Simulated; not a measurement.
Notes on YBi2IO4

```
CELL_PARAMETERS angstrom
3.96940 0.00000 0.00000
0.00000 3.96940 0.00000
0.00000 0.00000 9.71746
ATOMIC_POSITIONS crystal
Bi 0.50000 0.50000 0.74090
Bi 0.50000 0.50000 0.25910
I 0.00000 0.00000 0.50000
Y 0.00000 0.00000 0.00000
O 0.50000 0.00000 0.85700
O 0.00000 0.50000 0.85700
O 0.50000 0.00000 0.14300
O 0.00000 0.50000 0.14300
```

Level: r2SCAN, no spin polarisation; 500 eV; 7×7×3 Γ-centred mesh; fermi-dirac occupations (width 0.1 eV); the program, fixed geometry.

(1) Is there a gap, and of what kind?

(2) Is the cell too large or too small?

(3) Give the Bader charges.

(4) Which atom feels the largest force, and which way?

Origin: a known structure type with other elements, at an estimated volume, so it need not be a known compound. Caveats: no spin-orbit coupling, which can shift this gap by tenths of an eV.

Answers

(1) The gap is 1.86 eV, indirect (the least direct gap found is 2.30 eV). A semilocal functional usually gives too small a gap.

(2) The pressure is -4.8 GPa (compression positive), so with the atoms held at these fractions the cell would first shrink; the forces are large, so a full relaxation may end otherwise.

(3) Bader charges in e: Y +2.31, Bi +1.80, I -0.65, O -1.31. In the mean Y gives up most and O takes most.

(4) The largest is on Bi1 (and as large on other atoms): 1.07 eV/Å, components (0.00, 0.00, 1.07). It makes 60° with the line to a nearest neighbour, O5 at 2.28 Å.

Timing: the run behind this (8 atoms in its input) needed 95 s of wall time on one thread (processor not recorded). The program was a development build.
